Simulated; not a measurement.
These are results of DFT PBE, scalar-relativistic, plane waves, PAW, not measurements. Settings: cutoff 420 eV, Γ-centred meshes spaced at most about 0.3 Å⁻¹, and about 0.25 Å⁻¹ or finer for metals (2π included), Gaussian smearing. Collinear spin in cells that started with moments and kept them past the coarse steps, no spin elsewhere.

These are static total energies at zero pressure.

Compare these two cells of TiW2C3, each relaxed at this level.

1. (site moments Ti 0.3 μB)

```
Ti W C
1.0
     2.94785    0.00000    0.00000
    -1.47393    2.55292    0.00000
     0.00000    0.00000    8.44768
Ti W C
1 2 3
Direct
  0.00000 0.00000 0.50000
  0.00000 0.00000 0.83119
  0.00000 0.00000 0.16881
  0.66667 0.33333 0.00000
  0.66667 0.33333 0.32815
  0.66667 0.33333 0.67185
```

2. (no spin)

```
Ti W C
1.0
     2.54932    1.47185    2.81003
    -2.54932    1.47185    2.81003
     0.00000   -2.94371    2.81003
Ti W C
1 2 3
Direct
  0.50000 0.50000 0.50000
  0.83208 0.83208 0.83208
  0.16792 0.16792 0.16792
  0.32776 0.67224 0.00000
  0.67224 0.00000 0.32776
  0.00000 0.32776 0.67224
```

Task: Which placement of the atoms is lower in energy, and by how much?

Result: Cell 1 is lower, by 59 meV/atom. The two share one framework of sites and differ in which element sits where. Cell 1 has Ti and W ordered on tungsten carbide sites, space group P-6m2 (No. 187), 10.6 Å³/atom and no gap on its mesh; cell 2 has Ti and W ordered on tungsten carbide sites, space group R32 (No. 155), 10.5 Å³/atom and no gap. Counting C atoms around Ti and W (those within 1.25 times the shortest such distance or 1.15 times the sum of covalent radii), cell 1 and cell 2 both have Ti 6, W 6. Their magnetic states differ too, which can make part of the margin. In cell 1, Ti is surrounded by 6 C at 2.24 Å, 2 W at 2.80 Å and 6 Ti at 2.95 Å; around W lie 6 C at 2.17–2.22 Å, 1 Ti at 2.80 Å and 7 W at 2.85–2.95 Å; C on a site of symmetry -6m2 has 6 W at 2.22 Å; 1 more site not described. In cell 2, Ti is surrounded by 6 C at 2.22 Å and 8 W at 2.80–2.94 Å; W has 6 C at 2.19–2.21 Å, 4 Ti at 2.80–2.94 Å and 4 W at 2.83–2.94 Å; C has 4 W at 2.19–2.21 Å and 2 Ti at 2.22 Å. Both come from invented guesses. A third cell relaxed alike, in P-3m1, lies 33 meV/atom below the lower of the two.

Spin–orbit coupling, which can matter for W, is left out. Another magnetic order may lie lower. Cells relaxed within their symmetry can be saddle points.

Cost: 3 of the runs behind this (PBE cell relaxation; inputs of 6 atoms) took 35 s to 1.8 min of wall time each, on one thread of Intel Xeon 6975P-C (Granite Rapids). Launch command: `dft run input.yaml --threads 1 --pin off --max-ram 2560MiB --backend cpu --events-out ev --progress --plain --runs-dir out`. The hosts were shared, so the times are rough. The program was a development build.
